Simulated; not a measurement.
Method: DFT PBE, scalar-relativistic, plane waves, PAW. All cells share a 420 eV cutoff and Γ-centred k meshes spaced at most about 0.3 Å⁻¹ (about 0.25 or finer for metals, 2π included). No spin polarisation.

All energies are static (0 K, no zero-point motion).

Two forms of AlGa3N2 were relaxed alike.

A.

```cif
data_structure
_symmetry_space_group_name_H-M 'P-3m1'
_symmetry_Int_Tables_number 164
_cell_length_a 3.1731
_cell_length_b 3.1731
_cell_length_c 9.4680
_cell_angle_alpha 90.000
_cell_angle_beta 90.000
_cell_angle_gamma 120.000
_cell_volume 82.56
loop_
_atom_site_label
_atom_site_type_symbol
_atom_site_symmetry_multiplicity
_atom_site_Wyckoff_symbol
_atom_site_fract_x
_atom_site_fract_y
_atom_site_fract_z
_atom_site_occupancy
Al1 Al 1 a 0.00000 0.00000 0.00000 1
Ga1 Ga 2 d 0.66667 0.33333 0.70678 1
Ga2 Ga 1 b 0.00000 0.00000 0.50000 1
N1 N 2 d 0.66667 0.33333 0.89728 1
```

B.

```cif
data_structure
_symmetry_space_group_name_H-M 'R-3m:H'
_symmetry_Int_Tables_number 166
_cell_length_a 2.9803
_cell_length_b 2.9803
_cell_length_c 30.8895
_cell_angle_alpha 90.000
_cell_angle_beta 90.000
_cell_angle_gamma 120.000
_cell_volume 237.61
loop_
_atom_site_label
_atom_site_type_symbol
_atom_site_symmetry_multiplicity
_atom_site_Wyckoff_symbol
_atom_site_fract_x
_atom_site_fract_y
_atom_site_fract_z
_atom_site_occupancy
Al1 Al 3 b 0.33333 0.66667 0.16667 1
Ga1 Ga 6 c 0.66667 0.33333 0.08764 1
Ga2 Ga 3 a 0.00000 0.00000 0.00000 1
N1 N 6 c 0.66667 0.33333 0.20326 1
```

Question: Which would you expect to be lower, and how large is the difference?

Answer: B is lower, by 75 meV/atom. A has space group P-3m1 (No. 164), 13.8 Å³/atom and no gap on its mesh; B has space group R-3m (No. 166), 13.2 Å³/atom and no gap. Counting N atoms around Al and Ga (those within 1.25 times the shortest such distance or 1.15 times the sum of covalent radii; a plus sign parts nearer from farther groups; the shortest distance is added where it is long for a bond; a slash parts the counts of unlike sites), A has Al 6, Ga 1/6 from 4.2 Å and B has Al 6, Ga 3/2+12 from 4.0 Å. In A, Al has 6 N at 2.07 Å; Ga on a site of symmetry 3m is surrounded by 1 N at 1.80 Å and 3 Ga at 2.68 Å; N has 1 Ga at 1.80 Å and 3 Al at 2.07 Å; 1 more site not described. In B, Al has 6 N at 2.06 Å; around Ga on a site of symmetry 3m lie 3 N at 2.16 Å, 6 Ga at 2.98 Å, 3 Al at 2.99 Å and 3 Ga at 3.21 Å; around N lie 3 Al at 2.06 Å and 3 Ga at 2.16 Å; 1 more site not described. Both come from invented guesses. The lowest form computed isn't among them: it has space group P3m1 (No. 156), 14.0 Å³/atom and lies 267 meV/atom below the best shown.

No dispersion correction is applied, so the spacing and binding between layers, chains or molecules are poorly described (R-3m), and this can change margins and order among such cells. Cells relaxed within their symmetry can be saddle points. Some types were kept out of the candidates beforehand, so the set may lack a known form.
